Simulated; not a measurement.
The elements of this relaxed trial crystal are hidden behind letters.

```
lattice vectors (Å)
  -1.4224    1.4224    6.3271
   1.4224   -1.4224    6.3271
   1.4224    1.4224   -6.3271
fractional positions
X 0.3221 0.3221 0.0000
X 0.6779 0.6779 0.0000
Z 0.0000 0.0000 0.0000
Q 0.8931 0.3931 0.5000
Q 0.6069 0.1069 0.5000
Q 0.2500 0.7500 0.5000
```

Theory: DFT PBE, scalar-relativistic, plane waves, PAW. Plane waves to 420 eV, a 12×12×12 mesh through Γ for the 6-atom cell and 0.02 eV Gaussian smearing; no spin polarisation.

- Space group: I-4m2 (No. 119)
- Conventional cell: a = 2.845 Å, c = 12.654 Å
- Volume per atom: 8.53 Å³
- Density: 4.26 g/cm³
- Energy over the elements: −2.205 eV/atom
- Gap on the 12×12×12 mesh of the 6-atom cell: 3.08 eV

Energies are uncorrected and count from the elements' standard states at the same level.

Question: X is an s-block element of period 2, Z is a d-block element of period 4 and Q is a p-block element of period 2. Which elements are they?

Answer: X = Be, Z = Zn, Q = O, so the formula is Be2ZnO3. Density times volume gives a mean mass of 4.26 × 8.53/1.6605 = 21.9 u per atom, and this set has 21.9 u. Among the elements that the hints allow, noble gases aside, only these give it. Around Be lie 4 O at 1.68–1.69 Å; around Zn lie 4 O at 1.96 Å; O on a site of symmetry 2mm is surrounded by 2 Be at 1.68 Å and 2 Zn at 1.96 Å; 1 more site not described.

Kohn–Sham gaps at this level usually fall short of measured ones. A structure relaxed within its symmetry needn't be a true minimum. Another cell of the same search, in Cmc2_1, lies 66 meV/atom lower, so this cell isn't the stable form at this level.

Time and hardware: 3 of the runs behind this (PBE cell relaxation; inputs of 6 to 12 atoms) took 20 to 71 s of wall time each, on one thread of Intel Xeon Platinum 8488C (Sapphire Rapids). Launch command: `dft run input.yaml --threads 1 --pin off --max-ram 2560MiB --backend cpu --events-out ev --progress --plain --runs-dir out`. The hosts were shared with other jobs. The program was a development build.
